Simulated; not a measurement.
## Structure optimisation: lead, bcc

These are results of DFT, r2SCAN, plane waves (500 eV) with PAW, scalar-relativistic, not measurements. (PAW data from PBE, frozen cores regenerated.)

k-point mesh 11×11×11, Fermi-Dirac smearing 0.1 eV, no spin polarisation. Cell and atoms relax.

Starting structure:

```
Pb
1.0
    -1.96461    1.96461    1.96461
     1.96461   -1.96461    1.96461
     1.96461    1.96461   -1.96461
Pb
1
Direct
  0.00000 0.00000 0.00000
```

Q: What cell does the relaxation end in?

A: Im-3m with a = 3.960 Å; 31.04 Å³ per atom against 30.33 at the start (2.3 %).

Q: How much energy does the relaxation gain?

A: 2.2 meV per atom.

Path of the relaxation (the plane waves are chosen anew near the end, which can shift the energy a little):

| step | E − E(final) (meV/atom) | V (Å³/atom) | P (GPa) | max force (eV/Å) |
| --- | --- | --- | --- | --- |
| 0 | 2.18 | 30.331 | 1.04 | 0.000 |
| 1 | 0.02 | 31.040 | -0.03 | 0.000 |
| 2 | 0.00 | 31.040 | -0.03 | 0.000 |

The r2SCAN relaxation behind this needed 17 s of wall time on one thread of Intel Xeon Platinum 8259CL (Skylake/Cascade Lake). The host was shared, so the time is rough. The program was a development build.
